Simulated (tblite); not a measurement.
## SnO: one setting at a time in tblite

Simulated with tblite 0.8.0. This is a test of settings. The cell was built from a prototype and was relaxed with r2SCAN in plane waves (unnamed code). Not every such cell is a known phase. All runs are without spin polarisation.

It is cubic, F-43m (No. 216); a = 5.416 Å in the conventional setting, 19.86 Å³ an atom. Sn is surrounded by 4 O at 2.35 Å; O is surrounded by 4 Sn at 2.35 Å.

The base run uses GFN1-xTB on a cluster of 64 atoms.

```python
import json
from ase import Atoms
from ase.build import make_supercell
from ase.units import Bohr, GPa, Hartree
from tblite.interface import Calculator

atoms = Atoms(['Sn', 'O'],
              cell=[[0.0, 2.708215, 2.708215], [2.708215, -0.0, 2.708215], [2.708215, 2.708215, -0.0]],
              scaled_positions=[[0.0, -0.0, -0.0], [0.25, 0.25, 0.25]],
              pbc=True)
cluster = make_supercell(atoms, [[-2, 2, 2], [-2, -2, 2], [2, -2, 2]])
calc = Calculator('GFN1-xTB', cluster.numbers, cluster.positions / Bohr, lattice=cluster.cell[:] / Bohr, periodic=cluster.pbc)
calc.set('temperature', 0.02 / Hartree)
calc.set('max-iter', 150)
res = calc.singlepoint()
levels = res.get('orbital-energies') * Hartree
nv = round(res.get('orbital-occupations').sum() / 2)
cells = len(cluster) // len(atoms)
out = {'energy_per_cell': res.get('energy') * Hartree / cells, 'homo': levels[nv - 1], 'lumo': levels[nv],
       'stress': (-res.get('virial') * Hartree / cluster.get_volume() / GPa).tolist(), 'charges': res.get('charges')[:len(atoms)].tolist(), 'electrons': 2 * nv / cells}
json.dump(out, open('results.json', 'w'))
for key, value in out.items():
    print(key, value)
```

Command: `python run.py`. It took 1.8 s on 1 thread of Arm Neoverse V2, on a shared host, peak memory 0.12 GiB.

It converged with a gap of 1.87 eV and a pressure of -6.62 GPa (positive in compression). xTB was fitted to molecules, so gaps, charges and pressures of solids can be far off.

Each further run moved one setting: temperature (electronic temperature in eV); accuracy (scale of the thresholds); method (Hamiltonian); charge (charge of the whole cluster); cluster (size of the cluster in conventional cells). Changes are from the base run, which isn't itself converged in every setting; energies of another Hamiltonian, functional, basis or charge aren't compared, and those at a high electronic temperature are mostly its entropy term.

```json
{"setting": "temperature = 0.1", "how it ended": "converged", "gap change (eV)": "0.00", "energy change (meV/atom)": "0.0", "pressure change (GPa)": "0.00", "time (s)": "1.8"}
{"setting": "accuracy = 10.0", "how it ended": "converged", "gap change (eV)": "0.00", "energy change (meV/atom)": "0.0", "pressure change (GPa)": "0.00", "time (s)": "1.5"}
{"setting": "method = IPEA1-xTB", "how it ended": "converged", "gap change (eV)": "-1.78", "energy change (meV/atom)": "–", "pressure change (GPa)": "-4.05", "time (s)": "3.6"}
{"setting": "charge = -2.0 (poor on purpose)", "how it ended": "converged", "gap change (eV)": "–", "energy change (meV/atom)": "–", "pressure change (GPa)": "–", "time (s)": "1.8"}
{"setting": "cluster = 1x1x1 (poor on purpose)", "how it ended": "converged", "gap change (eV)": "-0.13", "energy change (meV/atom)": "224.5", "pressure change (GPa)": "5.79", "time (s)": "0.61"}
```

temperature = 0.1 changes nothing that matters here. accuracy = 10.0 changes nothing that matters here.

Spin-orbit coupling is left out, which matters wherever the heavy atoms make up the band edges.
